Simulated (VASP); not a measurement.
# PbTe: transport in the constant relaxation-time approximation

PbTe, Fm-3m (no. 225), 2 atoms in the cell. LDA, Boltzmann transport, constant relaxation time; PAW potentials Pb_d, Te (LDA set).

Dense mesh (KPOINTS_ELPH): 41 × 41 × 41.

## Input

INCAR:
```
SYSTEM = TePb
  ALGO = Normal
  EDIFF = 1E-8
  EFERMI = MIDGAP
  ELPH_FERMI_NEDOS = 5001
  ELPH_ISMEAR = -24
  ELPH_MODE = TRANSPORT
  ELPH_NBANDS = 26
  ELPH_SCATTERING_APPROX = CRTA
  ELPH_SELFEN_CARRIER_DEN = -1e20 -1e19 -1e18 -1e17 1e17 1e18 1e19 1e20
  ELPH_SELFEN_TEMPS = 300 500 700 900
  ENCUT = 390
  GGA = CA
  ISMEAR = 0
  KPAR = 4
  LASPH = .True.
  LCHARG = .False.
  LREAL = .False.
  LWAVE = .False.
  NELM = 100
  PREC = Accurate
  SIGMA = 0.01
  TRANSPORT_NEDOS = 5001
  TRANSPORT_RELAXATION_TIME = 1E-14
```

KPOINTS:
```
Automatic mesh
0
Gamma
  10 10 10
  0 0 0
```

KPOINTS_ELPH:
```
Automatic mesh
0
Gamma
  41 41 41
  0 0 0
```

POSCAR:
```
TePb
1.0
    0.0000000000      3.2310000000      3.2310000000
    3.2310000000      0.0000000000      3.2310000000
    3.2310000000      3.2310000000      0.0000000000
Pb Te
1 1
Direct
    0.0000000000      0.0000000000      0.0000000000
    0.5000000000      0.5000000000      0.5000000000
```

Commands:
```
cat potpaw_LDA.64/Pb_d/POTCAR potpaw_LDA.64/Te/POTCAR > POTCAR
mpirun -np 4 vasp_std > vasp.out
```

## Result

- Electron mobility at 300 K (cm^2/(V s)): 151
- Hole mobility at 300 K (cm^2/(V s)): 176
- Electrons less holes for that mobility (10^18 cm^-3): 0.10
- Holes less electrons for that mobility (10^18 cm^-3): 0.10
- Seebeck coefficient under electron doping at 300 K (uV/K): -561
- Seebeck coefficient under hole doping at 300 K (uV/K): 599

Transport by carrier density, chemical potential or approximation:

| approximation | T (K) | electrons less holes (cm^-3) | conductivity (S/m) | mobility (cm^2/(V s)) | Seebeck (uV/K) |
|---|---|---|---|---|---|
| CRTA | 300 | -1.00e+20 | 1.91e+05 | 119 | 166.0 |
| CRTA | 300 | -1.00e+19 | 2.53e+04 | 158 | 234.4 |
| CRTA | 300 | -1.00e+18 | 2.79e+03 | 174 | 404.3 |
| CRTA | 300 | -1.00e+17 | 283 | 176 | 599.2 |
| CRTA | 300 | 1.00e+17 | 242 | 151 | -560.6 |
| CRTA | 300 | 1.00e+18 | 2.39e+03 | 149 | -364.4 |
| CRTA | 300 | 1.00e+19 | 2.13e+04 | 133 | -184.6 |
| CRTA | 300 | 1.00e+20 | 1.53e+05 | 95.6 | -80.1 |

Limits: Conductivity, mobility and heat conductivity scale with the typed relaxation time, here the same at all temperatures, so the change of scattering with temperature is missing; runs without spin-orbit coupling miss its shifts and splittings of the bands, which are large with heavy elements; mobilities and Seebeck coefficients hold at a net 1e+17 electrons or 1e+17 holes per cm3, the lowest densities typed.

VASP 6.6.1 took 576 s on 4 cores (Intel Xeon Platinum 8488C (Sapphire Rapids)), a shared host.
